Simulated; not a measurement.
Molecular dynamics on a 2×2×2 supercell (32 atoms) of B2SbN (ordering on zincblende), relaxed with r2SCAN. Forces come from PBEsol: a Nosé-Hoover thermostat at fixed volume, 200 K, steps of 1 fs. Computed, non-magnetic; the trajectory is short and the cell small, so nothing here is a converged average. The structure comes from a prototype and may be hypothetical.

```yaml
crystal:
  lattice:
    - [6.3126281303, 0.0, 0.0]
    - [0.0, 6.3126281303, 0.0]
    - [0.0, 0.0, 9.2032863856]
  atoms:
    - { symbol: "N", position: [0.0, 0.0, 0.0] }
    - { symbol: B, position: [0.0, 0.25, 0.4113293083] }
    - { symbol: Sb, position: [0.25, 0.25, 0.25] }
    - { symbol: B, position: [0.25, 0.0, 0.0886706917] }
    - { symbol: "N", position: [0.0, 0.0, 0.5] }
    - { symbol: B, position: [0.0, 0.25, 0.9113293083] }
    - { symbol: Sb, position: [0.25, 0.25, 0.75] }
    - { symbol: B, position: [0.25, 0.0, 0.5886706917] }
    - { symbol: "N", position: [0.0, 0.5, 0.0] }
    - { symbol: B, position: [0.0, 0.75, 0.4113293083] }
    - { symbol: Sb, position: [0.25, 0.75, 0.25] }
    - { symbol: B, position: [0.25, 0.5, 0.0886706917] }
    - { symbol: "N", position: [0.0, 0.5, 0.5] }
    - { symbol: B, position: [0.0, 0.75, 0.9113293083] }
    - { symbol: Sb, position: [0.25, 0.75, 0.75] }
    - { symbol: B, position: [0.25, 0.5, 0.5886706917] }
    - { symbol: "N", position: [0.5, 0.0, 0.0] }
    - { symbol: B, position: [0.5, 0.25, 0.4113293083] }
    - { symbol: Sb, position: [0.75, 0.25, 0.25] }
    - { symbol: B, position: [0.75, 0.0, 0.0886706917] }
    - { symbol: "N", position: [0.5, 0.0, 0.5] }
    - { symbol: B, position: [0.5, 0.25, 0.9113293083] }
    - { symbol: Sb, position: [0.75, 0.25, 0.75] }
    - { symbol: B, position: [0.75, 0.0, 0.5886706917] }
    - { symbol: "N", position: [0.5, 0.5, 0.0] }
    - { symbol: B, position: [0.5, 0.75, 0.4113293083] }
    - { symbol: Sb, position: [0.75, 0.75, 0.25] }
    - { symbol: B, position: [0.75, 0.5, 0.0886706917] }
    - { symbol: "N", position: [0.5, 0.5, 0.5] }
    - { symbol: B, position: [0.5, 0.75, 0.9113293083] }
    - { symbol: Sb, position: [0.75, 0.75, 0.75] }
    - { symbol: B, position: [0.75, 0.5, 0.5886706917] }
kpoints:
  mp_grid: { grid: [2, 2, 2] }
hamiltonian:
  xc: pbesol
scf:
  occupations: { method: fermi_dirac, width: 0.02 }
md:
  ensemble: nvt_nose_hoover
  temperature: 200
  timestep: 1.0
  n_steps: 20
  initial_velocities: maxwell_boltzmann
  seed: 9314
```

Run as `dft run input.yaml --threads 4 --pin off --max-ram 3686MiB --backend cpu --events-out ev --progress --plain --runs-dir out`. It took 110 s on 4 threads of Arm Neoverse V1, with other jobs on the host, load about 0.9 per core; peak host memory 1.7 GiB.

Task: How do temperature and energy develop?

Result: The temperature starts at 200 K, is lowest at step 14 (115 K, 14 fs) and ends at 134 K. The thermostat hasn't had time to restore it. The atoms start on their lattice sites with kinetic energy alone, so much of it first passes into potential energy. By the last step the atoms have moved 0.08 Å in the root mean square, the drift of the whole cell taken out, 0.16 Å at most.
```csv
step,t (fs),T (K),free energy F from step 0 (meV/atom),kinetic energy (meV/atom),largest force (eV/Å)
0,0,200,0.0,25.0,0.44
1,1,198,0.3,24.8,0.57
2,2,193,0.9,24.2,0.71
3,3,186,1.7,23.3,0.86
4,4,178,2.8,22.2,1.00
5,5,168,4.0,21.0,1.13
6,6,158,5.3,19.8,1.24
7,7,148,6.5,18.5,1.34
8,8,139,7.7,17.4,1.40
9,9,131,8.7,16.4,1.45
10,10,124,9.5,15.6,1.46
11,11,120,10.1,15.0,1.45
12,12,116,10.5,14.6,1.41
13,13,115,10.7,14.4,1.35
14,14,115,10.7,14.4,1.35
15,15,116,10.6,14.5,1.36
16,16,118,10.3,14.8,1.36
17,17,122,9.9,15.2,1.35
18,18,125,9.5,15.7,1.33
19,19,130,9.0,16.2,1.31
20,20,134,8.4,16.8,1.29
```

Positions (Å) and forces (eV/Å) at step 20:
```
N   -0.001   0.025   0.007    -0.252   0.246  -0.202
B   -0.035   1.467   3.785     0.127  -0.204  -0.064
Sb   1.560   1.583   2.289    -0.207  -0.312   0.033
B    1.435  -0.031   0.769     0.334   0.294   0.308
N   -0.023   0.026   4.551     0.301   0.015   0.397
B    0.025   1.547   8.433    -0.052  -0.205  -0.348
Sb   1.622   1.587   6.903    -0.436   0.646   0.003
B    1.600   0.022   5.333     0.494   0.090   0.489
N   -0.010   3.251   0.034     0.721  -0.325  -0.013
B   -0.049   4.631   3.819     0.387  -0.134  -0.345
Sb   1.578   4.720   2.307    -0.076   0.242   0.585
B    1.536   3.172   0.823    -0.636  -0.153  -0.324
N    0.012   3.209   4.610     0.089   0.091  -0.069
B    0.010   4.678   8.463    -0.126   0.158  -0.430
Sb   1.579   4.762   6.917     0.130  -0.144  -0.129
B    1.493   3.210   5.365    -0.425  -0.369   0.614
N    3.051  -0.002  -0.002     0.677   0.014   0.187
B    3.126   1.637   3.805     0.287  -0.135   0.087
Sb   4.722   1.560   2.298    -0.465   0.383  -0.305
B    4.609   0.019   0.775    -0.340  -0.407   0.141
N    3.176   0.029   4.595    -0.131  -0.307  -0.101
B    3.198   1.606   8.480    -0.313  -0.155  -0.447
Sb   4.728   1.589   6.919     0.801  -1.005  -0.043
B    4.818  -0.034   5.316    -0.143   0.273   0.853
N    3.308   3.163   0.010    -0.716  -0.050  -0.410
B    3.157   4.708   3.861     0.000   0.278  -0.657
Sb   4.732   4.724   2.277    -0.600   0.284   0.258
B    4.671   3.167   0.783     0.811  -0.264   0.403
N    3.251   3.119   4.614    -0.341   0.398  -0.482
B    3.179   4.722   8.424    -0.115   0.253  -0.044
Sb   4.755   4.725   6.903     0.063   0.158  -0.241
B    4.663   3.108   5.373     0.150   0.344   0.298
```
